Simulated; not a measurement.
An input:

```yaml
crystal:
  lattice:
    - [2.4692037463, 0.0, 0.0]
    - [0.0, 2.4692037463, 0.0]
    - [0.0, 0.0, 2.4692037463]
  atoms:
    - { symbol: Si, position: [0.0, 0.0, 0.0] }
hamiltonian:
  xc: revpbe
  pseudopotentials:
    kind: paw
    paw:
      Si: "pseudopotentials/Si.paw"
basis:
  ecutwfc: 420
  fft_grid_basis: typed
kpoints:
  mp_grid: { grid: [14, 14, 14], shift: [0, 0, 0] }
magnetization:
  spin_polarized: false
scf:
  occupations: { method: fermi_dirac, width: 0.1 }
  lower_state_search: "off"
output:
  stress: true
```

Terminal output

```
Engine: dft, x86_64-unknown-linux-gnu
Pseudopotentials: kind: paw
Pseudopotential: Si, paw, valence charge 4, recommended cutoff 420 eV (normal) 
Functional definition: revPBE
  parameter kappa = 1.245
  parameter beta = 0.06672455060314922
  exchange = pbe_x(kappa = kappa, mu = beta*pi^2/3)
  correlation = pbe_c(beta = beta)
Crystal: 1 atoms, lattice volume = 15.055 Å³
Basis set: ecut = 420 eV, 305 PW (Γ)
Bands: 6, of which v1, the nominal top of the filled ones, is band 2 counted from 1 (1 counted from 0)
Symmetry: 48 space group operations
Space group: Pm-3m (ITA 221), of the structure as read, at distance tolerance 2.5e-5 Å
k-points: 120 of 2744
Non-local potential: Si, projectors of the file, l = 0: 2, l = 1: 2, l = 2: 2
PAW form: soft (Blöchl's): semilocal exchange-correlation on the pseudo side does not see the compensation charge
PAW frozen core: Si, regenerated for the run's functional, and the local potential with it (the file was generated under x = pbe(κ = 0.804, μ = 0.2195149727645171), c = pbe(β = 0.06672455060314922))
PAW one-centre angular grid: Si, 110 points (default); XC on 64 Gauss nodes
Initial density: superposition of atomic densities (neutral atoms: chi_scale 0, normalization atom), corrected by the library's trained network
Initial wavefunctions: pseudopotential atomic-orbital guess
Functional: x = revpbe(κ = 1.245, μ = 0.2195149727645171), c = pbe(β = 0.06672455060314922)
SCF iter   1: F=—  HF=-637.631873 eV  |F-HF|=—  |Δ(HF+E_count)|=         —  Δρ=1.68e-3  dr2=4.15e-4  ethr=1.77e-3  ⟨swp⟩=5.2  Hψ=6797  notcnv=0
SCF iter   2: F=—  HF=-637.631900 eV  |F-HF|=—  |Δ(HF+E_count)|=   2.79e-5  Δρ=8.19e-4  dr2=9.52e-5  ethr=1.04e-5  ⟨swp⟩=1.8  Hψ=1820  notcnv=0
SCF iter   3: F=—  HF=-637.631926 eV  |F-HF|=—  |Δ(HF+E_count)|=   2.54e-5  Δρ=9.10e-5  dr2=1.33e-6  ethr=2.38e-6  ⟨swp⟩=2.1  Hψ=973  notcnv=0
iter 4 did not close the SCF: its close was put off for the readings that it lacked (scf_convergence_deferred on its scf_iter line)
SCF iter   4: F=-637.631926 eV  HF=-637.631925 eV  |F-HF|=5.91e-8  |Δ(HF+E_count)|=   3.40e-7  Δρ=2.04e-5  dr2=4.73e-8  ethr=3.33e-8  ⟨swp⟩=2.0  Hψ=969  notcnv=0
iter 5 did not close the SCF: its close was put off for the readings that it lacked (scf_convergence_deferred on its scf_iter line)
SCF iter   5: F=-637.631926 eV  HF=-637.631926 eV  |F-HF|=7.59e-10  |Δ(HF+E_count)|=   6.69e-8  Δρ=5.77e-6  dr2=5.81e-9  ethr=1.18e-9  ⟨swp⟩=2.2  Hψ=957  notcnv=0
SCF iter   6: F=-637.631926 eV  HF=-637.631926 eV  |F-HF|=5.46e-12  |Δ(HF+E_count)|=   1.40e-9  Δρ=6.54e-7  dr2=7.69e-11  ethr=1.45e-10  ⟨swp⟩=1.1  Hψ=2045  notcnv=0
SCF 1 converged in 6 iterations: F = -637.631926 eV  dr2 = 7.69e-11
SCF converged after 6 iterations
Free energy (F): -637.631926 eV
Harris-Foulkes:  -637.631926 eV  (|F-HF|=5.46e-12)
Internal energy: -637.620022 eV  (E = F + TS)
E sigma→0 (E₀):  -637.625974 eV
Entropy (-TS):   -0.011904 eV (-11.904 meV/atom)
Fermi energy:    9.883328 eV
--- Per-component energies (eV) ---
  E_band       = 17.215491
  E_kinetic    = 41.685775
  E_local      = -3.296548  (includes V_loc(G=0)·N_el)
  E_nonlocal   = 25.577262
  E_hartree    = 1.551175
  E_xc         = -56.123855
  E_vxc        = -47.856810  (∫ρ·V_xc dr)
  E_paw        = -514.624823  (= ΣΔE_a)
  E_vpaw       = -1.996563  (= ΣTr[D̂ρ^β])
  E_aug_tail   = 0.000007  (compensation charges beyond the density's cutoff)
  E_ewald      = -132.370050
  E_core_change = -0.018965  (= ΣΔE_core)
  E_smearing   = -0.011904  (= −TS)
  E_closure    = 0.000000  (closes the sum)
  Σ components = -637.631926   (vs F -637.631926, Δ=0.00e0)
--- Stress (GPa, compression-positive) ---
       10.472509       0.000000       0.000000
        0.000000      10.472509       0.000000
        0.000000       0.000000      10.472509
  P = ⅓ Tr σ = 10.4725 GPa (104.725 kbar)
```

Timing: the revPBE equation of state behind this took 0.3 s on 2 threads (processor not recorded). The program was a development build.
